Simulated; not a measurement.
CaS: rattling a relaxed structure

These are results of DFT PBE, scalar-relativistic, plane waves, PAW, not measurements. Cutoff 420 eV; k points 6×6×6 on the computed 2-atom cell (Γ-centred); Gaussian smearing, width 0.02 eV; no spin polarisation.

The cell below (2 atoms, F-43m (No. 216)) is relaxed within its symmetry. It is a trial structure, and others of CaS can lie lower.

```
Ca S
1.0
     0.00000    3.15158    3.15158
     3.15158    0.00000    3.15158
     3.15158    3.15158    0.00000
Ca S
1 1
Direct
  0.00000 0.00000 0.00000
  0.25000 0.25000 0.25000
```

For the test a repeat of it with 8 atoms was strained at random by about 1.5 %, the atoms were moved at random (σ = 0.10 Å), and all was relaxed without symmetry on a coarse k mesh with 0.1 eV smearing.

What happens?

It returns to F-43m (No. 216), within 1 meV/atom of the start's energy. No instability shows in this cell, though one random start can't exclude a very soft mode.

Cost: 3 runs of about 3.4 core-minutes in all, on Arm Neoverse V1 (shared hosts).